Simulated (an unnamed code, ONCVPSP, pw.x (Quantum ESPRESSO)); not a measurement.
pw.x on sc Cr: one setting changed

Potential: optimised norm-conserving Vanderbilt (ONCV), ONCVPSP 4.0.1.1 (patched build), PBEsol; core [Ar], reference 3d5 4s0.5 4p0.5; waves: 4s: rc 2.75 bohr, ncon 4, nbas 7, qcut 2.7 1/bohr, 2 projectors, debl 3 Ha; 4p: rc 3.85 bohr, ncon 5, nbas 9, qcut 2.3 1/bohr, 2 projectors, debl 1.4 Ha; 3d: rc 2.20 bohr, ncon 4, nbas 9, qcut 7.3 1/bohr, 2 projectors, debl 1.4 Ha; local part: polynomial inside 1.45 bohr (lpopt 5, dvloc0 -1 Ha); core correction: none.

The reference run (k-mesh 14³, cutoffs 55/220 Ry, Fermi–Dirac 0.01 Ry, mixing_beta 0.4, conv_thr 1e-9, no spin) gives 0.35 GPa at 12.418 Å³/atom, where all-electron LAPW gives -1.96 GPa. This run, with its own iteration cap, changes electron_maxstep to 6, a wrong or extreme entry chosen on purpose.

```
&control
  calculation='scf', prefix='x', pseudo_dir='./', outdir='./tmp', tstress=.true., disk_io='none'
/
&system
  ibrav=0, nat=1, ntyp=1, ecutwfc=55, ecutrho=220, nbnd=10,
  occupations='smearing', smearing='fd', degauss=0.01
/
&electrons
  conv_thr=1e-09, mixing_beta=0.4, electron_maxstep=6
/
ATOMIC_SPECIES
Cr 1.0 Cr.UPF
CELL_PARAMETERS angstrom
  2.31570848 0.00000000 0.00000000
  0.00000000 2.31570848 0.00000000
  0.00000000 0.00000000 2.31570848
ATOMIC_POSITIONS crystal
Cr 0.0000 0.0000 0.0000
K_POINTS automatic
14 14 14 0 0 0
```

```bash
pw.x < Cr.scf.in > Cr.scf.out
```

Task: How does the run end?

Result: It does not reach self-consistency within its iteration cap.

```
Message from routine setup:
     using ibrav=0 with symmetry is DISCOURAGED, use correct ibrav instead
     lattice parameter (alat)  =       4.3761  a.u.
     unit-cell volume          =      83.8008 (a.u.)^3
     number of electrons       =         6.00
     number of Kohn-Sham states=           10
     kinetic-energy cutoff     =      55.0000  Ry
     charge density cutoff     =     220.0000  Ry
     scf convergence threshold =      1.0E-09
     Exchange-correlation= PBESOL
     number of k points=   120  Fermi-Dirac smearing, width (Ry)=  0.0100
     iteration #  1     ecut=    55.00 Ry     beta= 0.40
     total energy              =     -18.87922335 Ry
     estimated scf accuracy    <       0.28686355 Ry
     iteration #  2     ecut=    55.00 Ry     beta= 0.40
     total energy              =     -18.90756717 Ry
     estimated scf accuracy    <       0.01527550 Ry
     iteration #  3     ecut=    55.00 Ry     beta= 0.40
     total energy              =     -18.91109396 Ry
     estimated scf accuracy    <       0.00180837 Ry
     iteration #  4     ecut=    55.00 Ry     beta= 0.40
     total energy              =     -18.91143121 Ry
     estimated scf accuracy    <       0.00015839 Ry
     iteration #  5     ecut=    55.00 Ry     beta= 0.40
     total energy              =     -18.91148348 Ry
     estimated scf accuracy    <       0.00001904 Ry
     iteration #  6     ecut=    55.00 Ry     beta= 0.40
     total energy              =     -18.91148829 Ry
     estimated scf accuracy    <       0.00000030 Ry
     convergence NOT achieved after   6 iterations: stopping
     Message from routine punch:
     Nothing written, as per user request (disk_io='none')
```

The run took about 10 s on one core of a shared host (Neoverse-N1, 64 threads, 124 GiB, load 52).

Quantum ESPRESSO was version 7.5.
